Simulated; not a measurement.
## Two states of Sr11O12

```
CELL_PARAMETERS angstrom
0.00000 5.23601 5.23601
5.23601 0.00000 5.23601
7.85402 7.85402 0.00000
ATOMIC_POSITIONS crystal
Sr 0.00000 0.00000 0.33333
Sr 0.00000 0.00000 0.66667
Sr 0.00000 0.50000 0.00000
Sr 0.00000 0.50000 0.33333
Sr 0.00000 0.50000 0.66667
Sr 0.50000 0.00000 0.00000
Sr 0.50000 0.00000 0.33333
Sr 0.50000 0.00000 0.66667
Sr 0.50000 0.50000 0.00000
Sr 0.50000 0.50000 0.33333
Sr 0.50000 0.50000 0.66667
O 0.25000 0.25000 0.16667
O 0.25000 0.25000 0.50000
O 0.25000 0.25000 0.83333
O 0.25000 0.75000 0.16667
O 0.25000 0.75000 0.50000
O 0.25000 0.75000 0.83333
O 0.75000 0.25000 0.16667
O 0.75000 0.25000 0.50000
O 0.75000 0.25000 0.83333
O 0.75000 0.75000 0.16667
O 0.75000 0.75000 0.50000
O 0.75000 0.75000 0.83333
```

Level: PBE, with U_eff = 5.42 eV on O p (all-electron-ortho-atomic projectors); 420 eV; 3×3×2 (shifted by 0.5, 0.5, 0.5 steps) mesh; fermi-dirac occupations (width 0.1 eV); the program, fixed geometry.

State A: O17 up, O20 up, O21 up (collinear spin). State B: O14 up, O21 up (collinear spin).

Task: Which state is lower, and how do they differ?

Result: State B is lower by 17.3 meV an atom at zero smearing; in free energy at this smearing B lies -15.2 meV an atom from A.

```json
{"state": "A", "free energy (meV/atom)": "15.2", "largest moment in a small sphere (μB)": "0.88", "net moment (μB/cell)": "2.00", "gap on mesh (eV)": "0.16", "pressure (GPa)": "-3.8", "largest force (eV/Å)": "2.01"}
{"state": "B", "free energy (meV/atom)": "0.0", "largest moment in a small sphere (μB)": "0.89", "net moment (μB/cell)": "2.00", "gap on mesh (eV)": "1.57", "pressure (GPa)": "-3.8", "largest force (eV/Å)": "1.81"}
```

Origin: a cell with a point defect, so it need not be a known compound. Caveats: an odd or shifted mesh can miss the band edges, so this level's true gap may be smaller; atoms or cell far from equilibrium; the k mesh is coarse if the cell is a metal; the gap is not wide against the smearing.

Of two timed runs behind this (inputs of 23 atoms), the shorter took 65 s of wall time and the longer 74 s, on 4 threads (processor not recorded). The program was a development build.
